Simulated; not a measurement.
## TaTi3Si8: competing structures

Method: DFT PBE, scalar-relativistic, plane waves, PAW. All cells share a 420 eV cutoff and Γ-centred k meshes spaced at most about 0.3 Å⁻¹ (about 0.25 or finer for metals, 2π included). No spin polarisation.

Energies over the elements count from the elements' standard structures at the same level, with no fitted energy shifts.

Temperature and zero-point effects are left out. The comparison covers the computed candidates alone. The k mesh leaves some 4 meV/atom of noise in the energy of each metallic cell. These runs have no spin–orbit coupling, which can matter for Ta.

Invented guesses were relaxed alike, and ends that match in structure were merged. ΔE counts from the first row. Coordination counts Si atoms around Ta and Ti (those within 1.25 times the shortest such distance or 1.15 times the sum of covalent radii, 1.27 where that leaves under three). The ends were matched against large subsets of the Crystallography Open Database and the Materials Project, so a missing match doesn't prove that a structure is unreported.

```csv
#,reached from,type and space group,atoms,Å³/atom,coordination,ΔE (meV/atom),gap on mesh (eV),in databases,checks
1,Ti/Ta ordered on a cell of TiSi2,C222 (No. 21),12,14.3,"Ta 10, Ti 10",0,0.00,no match,no imaginary mode on a 1×1×2 q mesh
2,Ti/Ta ordered on a cell of TiSi2,C222 (No. 21),12,14.3,"Ta 10, Ti 10",0,0.00,no match,-
3,Ti/Ta ordered on a cell of TiSi2,P1 (No. 1),12,14.3,"Ta 10, Ti 10",0,0.00,no match,-
4,Ti/Ta ordered on a cell of TiSi2,C222 (No. 21),12,14.3,"Ta 10, Ti 10",2,0.00,no match,no imaginary mode on a 2×2×1 q mesh
```

The first two are tied within the noise. The first: Space group C222 (No. 21), orthorhombic, a = 8.288 Å, b = 8.587 Å, c = 4.817 Å. Around Ti on a site of symmetry 222 lie 4 Si at 2.55 Å, 6 Si at 2.75–2.78 Å and 4 Ti at 3.22 Å; Ti on a site of symmetry 2 has 4 Si at 2.56–2.57 Å, 6 Si at 2.74–2.82 Å, 2 Ta at 3.21 Å and 2 Ti at 3.22 Å; around Ta lie 4 Si at 2.60 Å, 6 Si at 2.77–2.81 Å and 4 Ti at 3.21 Å; around Si on a site of symmetry 2 lie 2 Si at 2.54 Å, 2 Ti at 2.57 Å, 3 Si at 2.72–2.81 Å, 2 Ta at 2.77 Å, 1 Ti at 2.78 Å and 4 Si at 3.17–3.24 Å; Si on a second site of symmetry 2 has 5 Si at 2.53–2.81 Å, 2 Ti at 2.56 Å, 2 Ti at 2.75 Å, 1 Ta at 2.81 Å and 4 Si at 3.22–3.23 Å; 1 more site not described. Its energy over the elements is −0.55 eV/atom. Whether it is stable depends on the other phases of the system, which aren't compared here. An observed structure of this formula, if there is one, may be missing.

Space group C222 (No. 21). a = 8.288 Å, b = 8.587 Å, c = 4.817 Å, α = 90.00°, β = 90.00°, γ = 90.00°
```csv
atom,site,symmetry,x,y,z
Ti,2d,222,0.0000,0.0000,0.5000
Ti,4k,..2,0.2500,0.2500,0.7527
Ta,2b,222,0.5000,0.0000,0.0000
Si,4f,2..,0.3359,0.0000,0.5000
Si,4e,2..,0.8390,0.0000,0.0000
Si,8l,1,0.5904,0.7482,0.2546
```

The second: Space group C222 (No. 21), orthorhombic, a = 4.819 Å, b = 8.292 Å, c = 8.583 Å. Around Ti on a site of symmetry 2 lie 4 Si at 2.56–2.57 Å, 6 Si at 2.73–2.82 Å, 2 Ta at 3.22 Å and 2 Ti at 3.22 Å; Ti on a site of symmetry 222 is surrounded by 4 Si at 2.54 Å, 6 Si at 2.76–2.80 Å and 4 Ti at 3.22 Å; Ta is surrounded by 4 Si at 2.60 Å, 6 Si at 2.76–2.80 Å and 4 Ti at 3.22 Å; Si on a site of symmetry 1 is surrounded by 3 Si at 2.52–2.65 Å, 1 Ti at 2.54 Å, 1 Ta at 2.60 Å, 3 Ti at 2.73–2.82 Å, 2 Si at 2.81–2.87 Å and 4 Si at 3.18–3.24 Å; 2 more sites not described. Counting Si atoms around Ta and Ti, the first and the second both have Ta 10, Ti 10. The first and the second both hold Si–Si bonds in all directions. Shaken at random and relaxed again, row 1 came back. Shaken at random and relaxed again, row 2 came back. Shaken at random and relaxed again, row 4 came back. Cells without such a test can be saddle points.

```xyz
12
Lattice="2.4097 -4.1462 0.0000 2.4097 4.1462 0.0000 0.0000 0.0000 8.5831" Properties=species:S:1:pos:R:3 pbc="T T T"
Ti    1.2049    2.0731    6.4408
Ti    1.2049   -2.0731    2.1423
Ti    0.0000    0.0000    4.2915
Ta    2.4097    0.0000    0.0000
Si    1.1871    0.7488    2.1699
Si    3.6323    0.7488    6.4132
Si    3.6323   -0.7488    2.1699
Si    1.1871   -0.7488    6.4132
Si    2.4097    1.3442    4.2915
Si    2.4097   -2.7963    0.0000
Si    2.4097   -1.3442    4.2915
Si    2.4097    2.7963    0.0000
```
